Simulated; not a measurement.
Crystal: Er, fcc type, 1 atom in the cell.

All numbers below come from r²SCAN, all-electron LAPW, point nucleus (development build).

k-mesh 11×11×11 Γ-centred; Fermi–Dirac smearing of 0.1 eV; no spin polarisation; no spin–orbit coupling.

```tsv
V (Å³/atom)	a (Å)	E − E(min) (meV/atom)	P (GPa)
32.027	5.0411	12.52	1.58
33.071	5.0953	4.40	0.92
34.115	5.1484	0.37	0.33
35.160	5.2004	0.00	-0.20
36.204	5.2514	2.89	-0.68
```

Problem. Fit a third-order Birch–Murnaghan equation of state to the energies.

Solution. V₀ = 34.746 Å³/atom (a₀ = 5.180 Å), B₀ = 17.4 GPa, B₀′ = 2.80.

This cubic structure is a model: it isn't the usual form of the substance at ambient conditions, and such phases are metastable or hypothetical. The k-mesh is modest, so these values aren't fully converged in k. The open f shell is treated without spin here, so this is a model state and not the ground state. With an open f shell the self-consistent state may not be the lowest one.
